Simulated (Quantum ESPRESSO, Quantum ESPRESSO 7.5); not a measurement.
**stanene, 1 layer, stepped through biaxial strain**

Aim: how the results for stanene, 1 layer change with biaxial strain.

Main program and level: Quantum ESPRESSO 7.5; plane-wave DFT, PBE, GBRV ultrasoft pseudopotentials.

This is a report of a sequence of runs, with most program output left out.

## (1) The starting structure

The cell holds 2 atoms: 2 Sn. Its edges and angles: a = 4.670 Å, b = 4.670 Å, c = 15.850 Å, α = 90.0°, β = 90.0°, γ = 120.0°. It derives from Sn. Vacuum lies along c.

Set-up: Cell and atoms are first relaxed; each strained cell is then held and the atoms relax in it. A periodic run with 15 Å of vacuum in the starting cell gives the vacuum levels, and bands follow along a path. The bands are repeated with spin-orbit coupling and fully relativistic files.

Members -2, -1, 0, 1 and 2 took the same steps and show in the table alone.

## (2) Relaxing cell and ions of the reference

What the set-up leaves free in this member is relaxed.

ref.relax.in

```
&control
  prefix = 'ref.relax'
  outdir = './out'
  pseudo_dir = './pseudo'
  nstep = 80
  forc_conv_thr = 0.0004
  calculation = 'vc-relax'
  etot_conv_thr = 1e-06
/
&system
  ibrav = 0
  nat = 2
  ntyp = 1
  ecutwfc = 50
  ecutrho = 250
  occupations = 'smearing'
  smearing = 'fd'
  degauss = 0.004
/
&electrons
  conv_thr = 1e-09
  mixing_beta = 0.4
  electron_maxstep = 120
  mixing_mode = 'plain'
/
&ions
/
&cell
  cell_dofree = '2Dxy'
  press_conv_thr = 0.3
/
ATOMIC_SPECIES
  Sn  118.7100  sn_pbe_v1.4.uspp.F.UPF
CELL_PARAMETERS angstrom
  4.67000000000000 0.00000000000000 0.00000000000000
  -2.33500000000000 4.04433863567333 0.00000000000000
  0.00000000000000 0.00000000000000 15.85000000000000
ATOMIC_POSITIONS crystal
  Sn  0.666666666700 0.333333333300 0.473186119874
  Sn  0.333333333300 0.666666666700 0.526813880126
K_POINTS automatic
  6 6 1 0 0 0
```

The run is started by

```
$ OMP_NUM_THREADS=1 mpirun -n 4 pw.x -nk 2 -in ref.relax.in > ref.relax.out
```

The job ended after 2.7 min (4 MPI ranks of Arm Neoverse V1, shared host; peak memory 0.73 GiB; 11 min of CPU time).

The steps of the relaxation:

| step | energy less that of the first step (eV) | largest force (eV/Å) | volume (Å³) |
| --- | --- | --- | --- |
| 1 | 0.0000 | 0.0176 | 299.36 |
| 2 | -0.0009 | 0.0196 | 298.97 |
| 3 | -0.0019 | 0.0223 | 298.54 |
| 4 | -0.0033 | 0.0245 | 297.89 |
| 5 | -0.0051 | 0.0284 | 296.93 |
| 6 | -0.0074 | 0.0329 | 295.48 |
| 7 | -0.0098 | 0.0385 | 293.32 |
| 8 | -0.0109 | 0.0467 | 290.61 |
| 9 | -0.0110 | 0.0424 | 290.52 |
| 10 | -0.0111 | 0.0372 | 290.42 |
| 11 | -0.0112 | 0.0285 | 290.39 |
| 12 | -0.0113 | 0.0166 | 290.29 |
| 13 | -0.0114 | 0.0008 | 290.07 |
| 14 | -0.0114 | 0.0001 | 290.05 |
| 15 | 0.0130 | 0.0002 | 290.05 |

| cell as run | before | after | change |
| --- | --- | --- | --- |
| a (Å) | 4.670 | 4.597 | -1.6 % |
| b (Å) | 4.670 | 4.597 | -1.6 % |

The atoms that moved most (Å, along periodic axes as changes of fractional coordinates times the final cell, across vacuum about the mean position):

| atom | dx | dy | dz | length |
| --- | --- | --- | --- | --- |
| Sn1 | 0.000 | 0.000 | -0.027 | 0.027 |
| Sn2 | 0.000 | 0.000 | 0.027 | 0.027 |

The relaxed structure:

```cif
data_structure
_symmetry_space_group_name_H-M 'P 1'
_symmetry_Int_Tables_number 1
_cell_length_a 4.5968
_cell_length_b 4.5968
_cell_length_c 15.8500
_cell_angle_alpha 90.000
_cell_angle_beta 90.000
_cell_angle_gamma 120.000
_cell_volume 290.05
loop_
_atom_site_label
_atom_site_type_symbol
_atom_site_fract_x
_atom_site_fract_y
_atom_site_fract_z
_atom_site_occupancy
Sn1 Sn 0.66667 0.33333 0.47150 1
Sn2 Sn 0.33333 0.66667 0.52850 1
```

 The last row is no step: it is a fresh SCF in the final cell with a new plane-wave basis, +24 meV from the row before, a sign that the cell is biased by the basis (Pulay stress).

This step gave:

- free energy: -4332.3574 eV
- energy at zero smearing: -4332.3519 eV
- Fermi energy: -1.484 eV

## (3) Relaxing the ions, -4 %

m0.relax.in

```
&control
  prefix = 'm0.relax'
  outdir = './out'
  pseudo_dir = './pseudo'
  nstep = 40
  forc_conv_thr = 0.0003
  calculation = 'relax'
  tstress = .true.
/
&system
  ibrav = 0
  nat = 2
  ntyp = 1
  ecutwfc = 50
  ecutrho = 250
  occupations = 'smearing'
  smearing = 'fd'
  degauss = 0.002
/
&electrons
  conv_thr = 1e-09
  mixing_beta = 0.4
  electron_maxstep = 120
  mixing_mode = 'plain'
/
&ions
/
ATOMIC_SPECIES
  Sn  118.7100  sn_pbe_v1.4.uspp.F.UPF
CELL_PARAMETERS angstrom
  4.41292567392000 0.00000000000000 0.00000000000000
  -2.20646283744000 3.82170573888000 0.00000000000000
  0.00000000000000 0.00000000000000 15.85000000000000
ATOMIC_POSITIONS crystal
  Sn  0.666666666700 0.333333333300 0.471501985900
  Sn  0.333333333300 0.666666666700 0.528498014100
K_POINTS automatic
  6 6 1 0 0 0
```

The run is started by

```
$ OMP_NUM_THREADS=1 mpirun -n 4 pw.x -nk 2 -in m0.relax.in > m0.relax.out
```

The job ended after 66 s (4 MPI ranks; peak memory 0.65 GiB; 4.4 min of CPU time).

Relaxation path:

| step | energy less that of the first step (eV) | largest force (eV/Å) |
| --- | --- | --- |
| 1 | 0.0000 | 0.5712 |
| 2 | -0.0129 | 0.5228 |
| 3 | -0.0255 | 0.4455 |
| 4 | -0.0401 | 0.3095 |
| 5 | -0.0517 | 0.0858 |
| 6 | -0.0526 | 0.0039 |

The atoms that moved most (Å):

| atom | dx | dy | dz | length |
| --- | --- | --- | --- | --- |
| Sn1 | 0.000 | 0.000 | -0.084 | 0.084 |
| Sn2 | 0.000 | 0.000 | 0.084 | 0.084 |

The relaxed structure:

```cif
data_structure
_symmetry_space_group_name_H-M 'P 1'
_symmetry_Int_Tables_number 1
_cell_length_a 4.4129
_cell_length_b 4.4129
_cell_length_c 15.8500
_cell_angle_alpha 90.000
_cell_angle_beta 90.000
_cell_angle_gamma 120.000
_cell_volume 267.31
loop_
_atom_site_label
_atom_site_type_symbol
_atom_site_fract_x
_atom_site_fract_y
_atom_site_fract_z
_atom_site_occupancy
Sn1 Sn 0.66667 0.33333 0.46618 1
Sn2 Sn 0.33333 0.66667 0.53382 1
```

The relaxation lowers the energy by 26 meV an atom.

Numbers from this step:

- free energy: -4332.2495 eV
- Fermi energy: -1.109 eV

## (4) SCF with pw.x, -4 %

The self-consistent run of this member.

m0.scf.in

```
&control
  prefix = 'm0.scf'
  outdir = './out'
  pseudo_dir = './pseudo'
  calculation = 'scf'
  tprnfor = .true.
/
&system
  ibrav = 0
  nat = 2
  ntyp = 1
  ecutwfc = 40
  ecutrho = 200
  occupations = 'smearing'
  smearing = 'fd'
  degauss = 0.002
  nbnd = 18
/
&electrons
  conv_thr = 1e-09
  mixing_beta = 0.4
  electron_maxstep = 120
  mixing_mode = 'plain'
/
ATOMIC_SPECIES
  Sn  118.7100  sn_pbe_v1.4.uspp.F.UPF
CELL_PARAMETERS angstrom
  4.41292567392000 0.00000000000000 0.00000000000000
  -2.20646283744000 3.82170573888000 0.00000000000000
  0.00000000000000 0.00000000000000 15.85000000000000
ATOMIC_POSITIONS crystal
  Sn  0.666666666700 0.333333333300 0.466181235300
  Sn  0.333333333300 0.666666666700 0.533818764700
K_POINTS automatic
  6 6 1 0 0 0
```

The run is started by

```
$ OMP_NUM_THREADS=1 mpirun -n 4 pw.x -nk 2 -in m0.scf.in > m0.scf.out
```

Run time: 11 s. Hardware: 4 MPI ranks; peak memory 0.37 GiB; 44 s of CPU time.

Numbers from this step:

```
free energy                          : -4332.0802 eV
valence top, on the run's zero       : -0.8536 eV
conduction bottom, on the run's zero : -1.388 eV
```

By band count these two levels touch or overlap: there is no gap, and they are no band edges.

## (5) Potential by pp.x, -4 %

plot_num = 11 writes the bare and Hartree potential, from which vacuum levels or, in a crystal, the mean potential are read.

m0.pot.in

```
&inputpp
  prefix = 'm0.scf'
  outdir = './out'
  filplot = 'm0.pot.dat'
  plot_num = 11
/
```

The run is started by

```
$ OMP_NUM_THREADS=1 mpirun -n 4 pp.x -in m0.pot.in > m0.pot.out
```

The job ended after 0.89 s (4 MPI ranks; peak memory 0.1 GiB).

This step gave:

| Property | Result |
| --- | --- |
| work function of the upper face | 4.081 eV |
| slope of the potential above | 1.51e-4 eV/Å |
| upper vacuum line continued to the top atoms, over the Fermi level | 4.080 eV |
| work function of the lower face | 4.081 eV |
| slope of the potential below | -1.10e-4 eV/Å |
| lower vacuum line continued to the bottom atoms, over the Fermi level | 4.081 eV |

Electrostatic potential energy of an electron; zero at the Fermi level. The potential energy, planar mean by z:

z (Å), potential energy, planar mean (eV) and a bar from the least value:
```
      0.0        4.1 ##############################
      0.5        4.1 ##############################
      1.0        4.1 ##############################
      1.5        4.1 ##############################
      2.0        4.1 ##############################
      2.5        4.1 ##############################
      3.0        4.1 ##############################
      3.5        4.1 ##############################
      4.0        4.1 ##############################
      4.5        4.1 ##############################
      5.0        4.0 ##############################
      5.5        3.8 #############################
      6.0        3.1 ############################
      6.5        0.6 #######################
      7.0       -5.5 ##########
      7.5       -9.5 ##
      8.0      -10.3 
      8.5       -8.8 ###
      9.0       -3.6 ##############
      9.5        1.8 #########################
     10.0        3.4 #############################
     10.5        3.9 ##############################
     11.0        4.0 ##############################
     11.5        4.1 ##############################
     12.0        4.1 ##############################
     12.5        4.1 ##############################
     13.0        4.1 ##############################
     13.5        4.1 ##############################
     14.0        4.1 ##############################
     14.5        4.1 ##############################
     15.0        4.1 ##############################
     15.5        4.1 ##############################
```

## (6) Band structure, -4 %

Bands along a path place the edges.

m0.bands.in, as its differences from the input of step 4:

```diff
@@ -1,7 +1,6 @@
 &control
-  prefix = 'm0.scf'
+  prefix = 'm0.bands'
   outdir = './out'
   pseudo_dir = './pseudo'
-  calculation = 'scf'
-  tprnfor = .true.
+  calculation = 'bands'
 /
@@ -16,6 +15,6 @@
   degauss = 0.002
-  nbnd = 18
+  nbnd = 20
 /
 &electrons
-  conv_thr = 1e-09
+  conv_thr = 1e-07
   mixing_beta = 0.4
@@ -33,3 +32,7 @@
   Sn  0.333333333300 0.666666666700 0.533818764700
-K_POINTS automatic
-  6 6 1 0 0 0
+K_POINTS crystal_b
+4
+  0.0000000000 0.0000000000 0.0000000000 12
+  0.5000000000 0.0000000000 0.0000000000 12
+  0.3333333333 0.3333333333 0.0000000000 12
+  0.0000000000 0.0000000000 0.0000000000 1
```

The run is started by

```
$ cp -r out/m0.scf.save out/m0.bands.save
$ cp out/m0.scf.xml out/m0.bands.xml
$ OMP_NUM_THREADS=1 mpirun -n 4 pw.x -nk 4 -in m0.bands.in > m0.bands.out
```

Elapsed: 30 s, on 4 MPI ranks; peak memory 0.35 GiB.

Numbers from this step:

| Quantity | Value |
| --- | --- |
| valence top, on the run's zero | -0.8535 eV |

Band numbers count within the set of bands kept for display. Electronic bands along the path, in eV, zero at the Fermi level; # counts the bands kept:

| point | #1 | #2 | #3 | #4 | #5 | #6 | #7 | #8 |
| --- | --- | --- | --- | --- | --- | --- | --- | --- |
| Γ | -9.66 | -3.56 | 0.26 | 0.26 | 1.42 | 1.42 | 3.63 | 3.63 |
| halfway | -9.05 | -4.21 | -1.83 | -0.64 | 1.33 | 2.17 | 4.01 | 4.58 |
| M | -7.81 | -6.20 | -1.32 | -1.23 | 0.24 | 2.00 | 4.23 | 5.35 |
| halfway | -7.59 | -6.32 | -2.30 | -0.86 | 0.18 | 3.49 | 3.84 | 4.93 |
| K | -6.92 | -6.92 | -2.88 | -0.28 | -0.28 | 3.33 | 5.27 | 5.27 |
| halfway | -8.85 | -4.50 | -1.72 | -1.36 | 1.30 | 3.37 | 3.54 | 4.72 |
| Γ | -9.66 | -3.56 | 0.26 | 0.26 | 1.42 | 1.42 | 3.63 | 3.63 |

By band count these two levels touch or overlap: there is no gap, and they are no band edges.

## (7) SCF with pw.x, -4 %

Level of this step: plane-wave DFT, PBE, PseudoDojo fully relativistic norm-conserving pseudopotentials (Quantum ESPRESSO 7.5).

m0.soc.in, as its differences from the input of step 4:

```diff
@@ -1,3 +1,3 @@
 &control
-  prefix = 'm0.scf'
+  prefix = 'm0.soc'
   outdir = './out'
@@ -11,4 +11,4 @@
   ntyp = 1
-  ecutwfc = 40
-  ecutrho = 200
+  ecutwfc = 64
+  ecutrho = 256
   occupations = 'smearing'
@@ -16,6 +16,8 @@
   degauss = 0.002
-  nbnd = 18
+  noncolin = .true.
+  lspinorb = .true.
+  nbnd = 34
 /
 &electrons
-  conv_thr = 1e-09
+  conv_thr = 1e-07
   mixing_beta = 0.4
@@ -25,3 +27,3 @@
 ATOMIC_SPECIES
-  Sn  118.7100  sn_pbe_v1.4.uspp.F.UPF
+  Sn  118.7100  Sn.dojo-fr-pbe-0.4-standard.upf
 CELL_PARAMETERS angstrom
```

The run is started by

```
$ OMP_NUM_THREADS=1 mpirun -n 4 pw.x -nk 2 -in m0.soc.in > m0.soc.out
```

Elapsed: 37 s, on 4 MPI ranks; peak memory 0.82 GiB; 2.4 min of CPU time.

Read from the output:

```
free energy                          : -4285.8429 eV
energy at zero smearing              : -4285.8426 eV
Fermi energy                         : -1.169 eV
valence top, on the run's zero       : -0.5719 eV
conduction bottom, on the run's zero : -1.285 eV
```

By band count these two levels touch or overlap: there is no gap, and they are no band edges.

## (8) Bands along a path, -4 %

m0.soc.bands.in

```
&control
  prefix = 'm0.soc.bands'
  outdir = './out'
  pseudo_dir = './pseudo'
  calculation = 'bands'
/
&system
  ibrav = 0
  nat = 2
  ntyp = 1
  ecutwfc = 64
  ecutrho = 256
  occupations = 'smearing'
  smearing = 'fd'
  degauss = 0.002
  noncolin = .true.
  lspinorb = .true.
  nbnd = 34
/
&electrons
  conv_thr = 1e-07
  mixing_beta = 0.4
  electron_maxstep = 120
  mixing_mode = 'plain'
/
ATOMIC_SPECIES
  Sn  118.7100  Sn.dojo-fr-pbe-0.4-standard.upf
CELL_PARAMETERS angstrom
  4.41292567392000 0.00000000000000 0.00000000000000
  -2.20646283744000 3.82170573888000 0.00000000000000
  0.00000000000000 0.00000000000000 15.85000000000000
ATOMIC_POSITIONS crystal
  Sn  0.666666666700 0.333333333300 0.466181235300
  Sn  0.333333333300 0.666666666700 0.533818764700
K_POINTS crystal_b
4
  0.0000000000 0.0000000000 0.0000000000 10
  0.5000000000 0.0000000000 0.0000000000 10
  0.3333333333 0.3333333333 0.0000000000 10
  0.0000000000 0.0000000000 0.0000000000 1
```

The run is started by

```
$ cp -r out/m0.soc.save out/m0.soc.bands.save
$ cp out/m0.soc.xml out/m0.soc.bands.xml
$ OMP_NUM_THREADS=1 mpirun -n 4 pw.x -nk 4 -in m0.soc.bands.in > m0.soc.bands.out
```

The job ended after 93 s (4 MPI ranks; peak memory 0.84 GiB; 6.2 min of CPU time).

Read from the output:

| Item | Value |
| --- | --- |
| valence top, on the run's zero | -0.5715 eV |
| conduction bottom, on the run's zero | -1.284 eV |

Band numbers count within the set of bands kept for display. The electronic bands at the labelled points (eV, zero at the Fermi level; # counts the bands kept):

| point | #5 | #6 | #7 | #8 | #9 | #10 | #11 | #12 |
| --- | --- | --- | --- | --- | --- | --- | --- | --- |
| Γ | 0.08 | 0.08 | 0.60 | 0.60 | 1.52 | 1.52 | 1.57 | 1.57 |
| halfway | -1.74 | -1.74 | -0.55 | -0.55 | 1.45 | 1.45 | 2.27 | 2.27 |
| M | -1.20 | -1.20 | -1.15 | -1.15 | 0.38 | 0.38 | 2.10 | 2.10 |
| halfway | -2.21 | -2.21 | -0.75 | -0.75 | 0.30 | 0.30 | 3.58 | 3.58 |
| K | -2.78 | -2.78 | -0.21 | -0.21 | -0.12 | -0.12 | 3.44 | 3.44 |
| halfway | -1.64 | -1.64 | -1.24 | -1.24 | 1.41 | 1.41 | 3.45 | 3.45 |
| Γ | 0.08 | 0.08 | 0.60 | 0.60 | 1.52 | 1.52 | 1.57 | 1.57 |

By band count these two levels touch or overlap: there is no gap, and they are no band edges.

## (9) Relaxing the ions, -3 %

Level of this step: plane-wave DFT, PBE, GBRV ultrasoft pseudopotentials (Quantum ESPRESSO 7.5).

m1.relax.in

```
&control
  prefix = 'm1.relax'
  outdir = './out'
  pseudo_dir = './pseudo'
  nstep = 40
  forc_conv_thr = 0.0003
  calculation = 'relax'
  tstress = .true.
/
&system
  ibrav = 0
  nat = 2
  ntyp = 1
  ecutwfc = 50
  ecutrho = 250
  occupations = 'smearing'
  smearing = 'fd'
  degauss = 0.002
/
&electrons
  conv_thr = 1e-09
  mixing_beta = 0.4
  electron_maxstep = 120
  mixing_mode = 'plain'
/
&ions
/
ATOMIC_SPECIES
  Sn  118.7100  sn_pbe_v1.4.uspp.F.UPF
CELL_PARAMETERS angstrom
  4.45889364969000 0.00000000000000 0.00000000000000
  -2.22944682533000 3.86151517366000 0.00000000000000
  0.00000000000000 0.00000000000000 15.85000000000000
ATOMIC_POSITIONS crystal
  Sn  0.666666666700 0.333333333300 0.471501985900
  Sn  0.333333333300 0.666666666700 0.528498014100
K_POINTS automatic
  6 6 1 0 0 0
```

The run is started by

```
$ OMP_NUM_THREADS=1 mpirun -n 4 pw.x -nk 2 -in m1.relax.in > m1.relax.out
```

Wall time 83 s (4 MPI ranks); peak memory 0.65 GiB.

The steps of the relaxation:

| step | energy less that of the first step (eV) | largest force (eV/Å) |
| --- | --- | --- |
| 1 | 0.0000 | 0.4008 |
| 2 | -0.0065 | 0.3865 |
| 3 | -0.0132 | 0.3518 |
| 4 | -0.0219 | 0.2791 |
| 5 | -0.0305 | 0.1386 |
| 6 | -0.0330 | 0.0127 |
| 7 | -0.0331 | 0.0009 |

The atoms that moved most (Å):

| atom | dx | dy | dz | length |
| --- | --- | --- | --- | --- |
| Sn1 | 0.000 | 0.000 | -0.070 | 0.070 |
| Sn2 | 0.000 | 0.000 | 0.070 | 0.070 |

Final coordinates:

```cif
data_structure
_symmetry_space_group_name_H-M 'P 1'
_symmetry_Int_Tables_number 1
_cell_length_a 4.4589
_cell_length_b 4.4589
_cell_length_c 15.8500
_cell_angle_alpha 90.000
_cell_angle_beta 90.000
_cell_angle_gamma 120.000
_cell_volume 272.91
loop_
_atom_site_label
_atom_site_type_symbol
_atom_site_fract_x
_atom_site_fract_y
_atom_site_fract_z
_atom_site_occupancy
Sn1 Sn 0.66667 0.33333 0.46710 1
Sn2 Sn 0.33333 0.66667 0.53290 1
```

The relaxation lowers the energy by 17 meV an atom.

Read from the output:

```
free energy  : -4332.2882 eV
Fermi energy : -1.232 eV
```

## (10) Ground state, -3 %

m1.scf.in

```
&control
  prefix = 'm1.scf'
  outdir = './out'
  pseudo_dir = './pseudo'
  calculation = 'scf'
  tprnfor = .true.
/
&system
  ibrav = 0
  nat = 2
  ntyp = 1
  ecutwfc = 40
  ecutrho = 200
  occupations = 'smearing'
  smearing = 'fd'
  degauss = 0.002
  nbnd = 18
/
&electrons
  conv_thr = 1e-09
  mixing_beta = 0.4
  electron_maxstep = 120
  mixing_mode = 'plain'
/
ATOMIC_SPECIES
  Sn  118.7100  sn_pbe_v1.4.uspp.F.UPF
CELL_PARAMETERS angstrom
  4.45889364969000 0.00000000000000 0.00000000000000
  -2.22944682533000 3.86151517366000 0.00000000000000
  0.00000000000000 0.00000000000000 15.85000000000000
ATOMIC_POSITIONS crystal
  Sn  0.666666666700 0.333333333300 0.467098516000
  Sn  0.333333333300 0.666666666700 0.532901484000
K_POINTS automatic
  6 6 1 0 0 0
```

The run is started by

```
$ OMP_NUM_THREADS=1 mpirun -n 4 pw.x -nk 2 -in m1.scf.in > m1.scf.out
```

Elapsed: 11 s, on 4 MPI ranks; peak memory 0.3 GiB; 44 s of CPU time.

Numbers from this step:

| Quantity | Value |
| --- | --- |
| free energy | -4332.1190 eV |
| valence top, on the run's zero | -1.046 eV |
| conduction bottom, on the run's zero | -1.438 eV |

By band count these two levels touch or overlap: there is no gap, and they are no band edges.

## (11) Ground state, -3 %

Level of this step: plane-wave DFT, PBE, PseudoDojo fully relativistic norm-conserving pseudopotentials (Quantum ESPRESSO 7.5).

m1.soc.in, as its differences from the input of step 10:

```diff
@@ -1,3 +1,3 @@
 &control
-  prefix = 'm1.scf'
+  prefix = 'm1.soc'
   outdir = './out'
@@ -11,4 +11,4 @@
   ntyp = 1
-  ecutwfc = 40
-  ecutrho = 200
+  ecutwfc = 64
+  ecutrho = 256
   occupations = 'smearing'
@@ -16,6 +16,8 @@
   degauss = 0.002
-  nbnd = 18
+  noncolin = .true.
+  lspinorb = .true.
+  nbnd = 34
 /
 &electrons
-  conv_thr = 1e-09
+  conv_thr = 1e-07
   mixing_beta = 0.4
@@ -25,3 +27,3 @@
 ATOMIC_SPECIES
-  Sn  118.7100  sn_pbe_v1.4.uspp.F.UPF
+  Sn  118.7100  Sn.dojo-fr-pbe-0.4-standard.upf
 CELL_PARAMETERS angstrom
```

The run is started by

```
$ OMP_NUM_THREADS=1 mpirun -n 4 pw.x -nk 2 -in m1.soc.in > m1.soc.out
```

The job ended after 41 s (4 MPI ranks; peak memory 0.85 GiB; 2.7 min of CPU time).

Numbers from this step:

```
free energy                          : -4285.8827 eV
energy at zero smearing              : -4285.8816 eV
Fermi energy                         : -1.278 eV
valence top, on the run's zero       : -0.7508 eV
conduction bottom, on the run's zero : -1.329 eV
```

By band count these two levels touch or overlap: there is no gap, and they are no band edges.

(Continued in part 2 of 2.)

[Logs are printed without paths, hosts, clocks, repeated set-up lines and the standing remarks that a program may print on its own settings, such as how far it seeks lower states.]

[Hosts, paths, dates, database ids (printed as entryN), source tags and the programs' standing remarks are cut or masked in the printed files.]

[Maps of the electrostatic potential energy from the unnamed code leave out the sawtooth potential of an applied field or a dipole correction, so their vacuum need not be flat; planar profiles and work functions include it.]
